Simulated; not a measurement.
What DFT gives for KH

```
K H
1.0
     0.00000    2.84162    2.84162
     2.84162    0.00000    2.84162
     2.84162    2.84162    0.00000
K H
1 1
Cartesian
  0.0000 0.0000 0.0000
  2.8416 2.8416 2.8416
```

Method: PBE, no spin polarisation; PAW, plane waves to 420 eV, 8×8×8 Γ-centred mesh, cold occupations (width 0.2106 eV), atoms fixed.

Q: Which element gives electrons and which takes them?

A: Bader charges in e: K +0.76, H -0.76. In the mean K gives up most and H takes most.

Q: What is the formation energy?

A: -0.20 eV an atom against the elements' usual phases (free molecules for gases, crystals otherwise, with no correction for O₂ or N₂), so it is bound against them; other compounds may still compete. Relaxing would lower it.

Q: Is the cell too large or too small?

A: The pressure is 0.1 GPa (compression positive), so with the atoms held at these fractions the cell is close to zero pressure.

Q: What do density and ELF say about some of the short contacts?

A: K–H at 2.84 Å: least valence density 0.07 e/Å³ and ELF 0.07 there, a closed-shell (ionic or weak) contact. Both are smooth PAW fields, read partly inside the augmentation spheres.

Q: Metal or insulator? Give the gap.

A: The gap is 3.44 eV, direct at the points sampled. A semilocal functional usually gives too small a gap.

Origin: a known structure type with other elements, at an estimated volume, so it need not be a known compound. Caveats: wide smearing.

The run behind this (2 atoms in its input, 3 SCF iterations) took 5.8 s on one thread (processor not recorded). The program was a development build.
